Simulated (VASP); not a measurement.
**CuF2 in VASP: the effect of exact exchange**

The system is CuF2.

```xyz
3
Lattice="2.9367 0.0000 0.0000 -1.4683 2.5432 0.0000 0.0000 0.0000 4.7375" Properties=species:S:1:pos:R:3 pbc="T T T"
Cu    0.0000    0.0000    0.0000
F     0.0000    1.6955    1.1938
F     1.4683    0.8477    3.5436
```

The cell comes from a database or a generator and needn't be the stable form of this composition.

Alike in all runs:

- Program: VASP 6.6.1
- Task: single point
- Functional: PBE0(alpha)
- Potentials or basis: VASP PAW PBE potentials, release 64 (Cu, F)
- Cutoff: 520 eV
- k mesh: 5 × 5 × 3
- Occupations: fermi-dirac, width 0.05 eV
- Spin: no spin polarisation

```csv
exact exchange,pressure (GPa),largest force (eV/Å)
0.05,?,?
0.1,-0.2,1.30
0.15,-1.2,1.39
0.2,-2.1,1.48
0.25,-3.1,1.57
0.3,-4.0,1.65
0.4,-5.7,1.82
0.5,-7.4,1.98
```

Problem. What does the run with exact exchange 0.05 give?

Solution. Pressure 0.8 GPa; largest force 1.09 eV/Å.

Worked out: A straight line through the other rows of the pressure, of slope -18 GPa per unit of exact exchange, extrapolates to 0.6 GPa, against the run's 0.8. A straight line through the other rows of the largest force, of slope 1.7 eV/Å per unit of exact exchange, extrapolates to 1.22 eV/Å, against the run's 1.09.

Caveats: all runs use coarse meshes; the PAW data sets were made with another functional, which shifts forces and pressure a little; an odd number of electrons without spin polarisation forces a metal; a magnetic or distorted state may lie lower; the run has no spin polarisation.

Cost: 8 timed runs behind this (PBE0(alpha) single point; inputs of 3 atoms) took 4.6 to 9.1 min of wall time each (median 6.1 min), on one MPI rank of Intel Xeon Platinum 8488C (Sapphire Rapids). Launch command: `mpirun -np 1 vasp_std > vasp.out`. The hosts were shared with other jobs, which can slow a run.
